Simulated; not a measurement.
## EuGe₂ in the AlB2-type structure

Method: PBE, scalar-relativistic; collinear spin; PAW, 420 eV, 10×10×8 k-mesh, Gaussian smearing of 0.05 eV. The datasets are the program's generated set soft_2.

```cif
data_structure
_symmetry_space_group_name_H-M 'P 1'
_symmetry_Int_Tables_number 1
_cell_length_a 4.4149
_cell_length_b 4.4149
_cell_length_c 4.2170
_cell_angle_alpha 90.000
_cell_angle_beta 90.000
_cell_angle_gamma 120.000
_cell_volume 71.18
loop_
_atom_site_label
_atom_site_type_symbol
_atom_site_fract_x
_atom_site_fract_y
_atom_site_fract_z
_atom_site_occupancy
Eu1 Eu 0.00000 0.00000 0.00000 1
Ge1 Ge 0.33333 0.66667 0.50000 1
Ge2 Ge 0.66667 0.33333 0.50000 1
```

The cell came from substitution into a structure type; no database entry of this phase was matched, which doesn't show that none exists.

Magnetic state: ferromagnetic, site spin moments Eu 6.73 μB.

Question: Which orbitals carry the states at the Fermi level, and how many states are there?

Answer: Within 0.1 eV of it: Eu 4f 40 %, Ge 4p 28 %, Eu 5d 18 % (shares among the projected shells; no valence p shell of Eu is among them). The Fermi level sits on a steep edge: the density of states is 2.4, 1.9 and 1.7 states/eV per cell at −0.1, 0 and +0.1 eV.

Density of states (tetrahedra, averaged over 0.5 eV; states/eV per cell of 3 atoms; energy in eV from the Fermi level):

```tsv
E (eV)	DOS
-5.60	0.3
-5.10	0.2
-4.60	0.4
-4.10	0.9
-3.60	1.8
-3.10	1.4
-2.60	1.2
-2.10	1.2
-1.60	1.8
-1.10	2.1
-0.60	7.2
-0.10	8.9
0.40	1.4
0.90	1.7
1.40	1.2
1.90	1.5
2.40	1.4
2.90	2.3
3.40	3.3
3.90	4.6
4.40	12.9
4.90	4.5
```

Without a U the 4f levels of Eu lie too near the Fermi level, so their share of the states there, and what hangs on it, is overstated. Scalar-relativistic only: spin–orbit splittings of the heavy atoms' levels are missing. The run wasn't fully tested for a lower electronic state. Site moments are of spin, integrated over atomic spheres. The moments were started parallel, and the real magnetic order may be another.

The run behind this (3 atoms in its input, 2 SCF iterations) needed 49 s on 2 threads of Arm Neoverse V2, with a peak memory of 0.81 GiB. Launch command: `dft run input.yaml --threads 2 --pin off --max-ram 2662MiB --backend cpu --events-out ev --progress --plain --runs-dir out`. The host was shared, and the program was a development build.
